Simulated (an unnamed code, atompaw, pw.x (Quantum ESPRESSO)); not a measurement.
## pw.x on bcc W: one setting changed

Potential: PAW, atompaw 4.2.0.5, PBEsol; core [Xe] 4f14, reference 5d4.5 6s1.5 6p0; waves: 6s (bound): rc 2.45 bohr; 6s channel at 2.7 Ry: rc 3.00 bohr; 6p (bound, empty): rc 3.00 bohr; 6p channel at 0.45 Ry: rc 3.00 bohr; 5d (bound): rc 3.00 bohr; 5d channel at 0.35 Ry: rc 3.00 bohr; local part: troulliermartins scheme with l = 3 at 1 Ry, radius 2.80 bohr; core correction: smooth core density matched at 2.05 bohr; augmentation: sinc compensation charge, radius 2.45 bohr; PAW radius 3.00 bohr; waves and projectors: custom rrkj gramschmidtortho.

The reference run (k-mesh 15³, cutoffs 40/400 Ry, Fermi–Dirac 0.01 Ry, mixing_beta 0.4, conv_thr 1e-9, no spin) gives -2.73 GPa at 15.687 Å³/atom, where all-electron LAPW gives 0.22 GPa. This run, with its own iteration cap, changes nbnd to 2, a wrong or extreme entry chosen on purpose.

```
&control
  calculation='scf', prefix='x', pseudo_dir='./', outdir='./tmp', tstress=.true., disk_io='none'
/
&system
  ibrav=0, nat=1, ntyp=1, ecutwfc=40, ecutrho=400, nbnd=2,
  occupations='smearing', smearing='fd', degauss=0.01
/
&electrons
  conv_thr=1e-09, mixing_beta=0.4, electron_maxstep=70
/
ATOMIC_SPECIES
W 1.0 W.UPF
CELL_PARAMETERS angstrom
  -1.57698163 1.57698163 1.57698163
  1.57698163 -1.57698163 1.57698163
  1.57698163 1.57698163 -1.57698163
ATOMIC_POSITIONS crystal
W 0.0000 0.0000 0.0000
K_POINTS automatic
15 15 15 0 0 0
```

```bash
pw.x < W.scf.in > W.scf.out
```

**Question.** How does the run end?

**Answer.** It stops with "setup: too few bands". There must be at least as many bands as half the electrons, and more with smearing.

```
Error in routine setup (1):
     too few bands
```

The run took about 0.6 s on one core of a shared host (Intel(R) Xeon(R) 6975P-C, 192 threads, 378 GiB, load 77).

Quantum ESPRESSO was version 7.5.
